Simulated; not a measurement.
**ZnCd₂Se₃: competing structures**

Computed with an electronic-structure code, DFT PBE, scalar-relativistic, plane waves, PAW. Settings: cutoff 420 eV, Γ-centred meshes spaced at most about 0.3 Å⁻¹ (2π included), Gaussian smearing. No spin polarisation.

The zero of energy is the elements' standard structures at the same level; no fitted shifts are applied.

All energies are static (0 K, no zero-point motion). Larger cells and other orderings weren't all tried, so the list isn't exhaustive. Kohn–Sham gaps at this level usually fall short of measured ones. The reference form of Se is held partly by dispersion forces, which this level lacks.

Invented guesses were relaxed alike, and ends that match in structure were merged. ΔE counts from the first row. Coordination counts Se atoms around Cd and Zn (those within 1.25 times the shortest such distance or 1.15 times the sum of covalent radii, 1.27 where that leaves under three). The ends were matched against large subsets of the Crystallography Open Database and the Materials Project, so a missing match doesn't prove that a structure is unreported.

| # | reached from | type and space group | atoms | Å³/atom | coordination | ΔE (meV/atom) | gap on mesh (eV) | in databases |
| --- | --- | --- | --- | --- | --- | --- | --- | --- |
| 1 | Zn and Cd ordered on zinc blende sites | I-4m2 (No. 119) | 6 | 27.6 | Zn 4, Cd 4 | 0 | 0.61 | no match |
| 2 | Zn and Cd ordered on zinc blende sites | P3m1 (No. 156) | 6 | 27.6 | Zn 4, Cd 4 | 9 | 0.55 | no match |
| 3 | Zn and Cd ordered on wurtzite sites | P3m1 (No. 156) | 12 | 27.7 | Zn 4, Cd 4 | 12 | 0.58 | no match |
| 4 | Zn and Cd ordered on wurtzite sites | P3m1 (No. 156) | 12 | 27.6 | Zn 4, Cd 4 | 12 | 0.57 | no match |
| 5 | Zn and Cd ordered on wurtzite sites | P6_3mc (No. 186) | 12 | 27.6 | Zn 4, Cd 4 | 12 | 0.58 | no match |

The lowest: Space group I-4m2 (No. 119), tetragonal, a = 4.254 Å, c = 18.269 Å. Around Zn lie 4 Se at 2.52 Å; Cd is surrounded by 4 Se at 2.67 Å; Se on a site of symmetry 2mm has 2 Zn at 2.52 Å and 2 Cd at 2.67 Å; Se on a site of symmetry -4m2 has 4 Cd at 2.67 Å. Its energy over the elements is −0.647 eV/atom. A negative formation energy is needed for stability but isn't enough: competing phases decide. An observed structure of this formula, if there is one, may be missing.

```cif
data_structure
_symmetry_space_group_name_H-M 'P 1'
_symmetry_Int_Tables_number 1
_cell_length_a 9.6170
_cell_length_b 9.6170
_cell_length_c 9.6170
_cell_angle_alpha 154.443
_cell_angle_beta 154.443
_cell_angle_gamma 36.455
_cell_volume 165.31
loop_
_atom_site_label
_atom_site_type_symbol
_atom_site_fract_x
_atom_site_fract_y
_atom_site_fract_z
_atom_site_occupancy
Zn1 Zn 0.50000 0.50000 0.00000 1
Cd1 Cd 0.83805 0.83805 0.00000 1
Cd2 Cd 0.16195 0.16195 0.00000 1
Se1 Se 0.42651 0.92651 0.50000 1
Se2 Se 0.07348 0.57349 0.50000 1
Se3 Se 0.75000 0.25000 0.50000 1
```

The second: Space group P3m1 (No. 156), trigonal, a = 4.265 Å, c = 10.521 Å. Around Zn lie 4 Se at 2.48–2.57 Å; Cd on its first site has 4 Se at 2.65–2.68 Å; Cd on its second site is surrounded by 4 Se at 2.65–2.67 Å; around Se on its first site lie 3 Zn at 2.57 Å and 1 Cd at 2.68 Å; 2 more sites not described. Counting Se atoms around Cd and Zn, the first and the second both have Zn 4, Cd 4. Cells relaxed within their symmetry can be saddle points.

```
Zn Cd Se
1.0
     4.26471    0.00000    0.00000
    -2.13235    3.69335    0.00000
     0.00000    0.00000   10.52057
Zn Cd Se
1 2 3
Direct
  0.00000 0.00000 0.66740
  0.33333 0.66667 0.99073
  0.66667 0.33333 0.33861
  0.33333 0.66667 0.73636
  0.00000 0.00000 0.43180
  0.66667 0.33333 0.08510
```

Some candidate types were left out of the draw beforehand, so a known form may be missing.
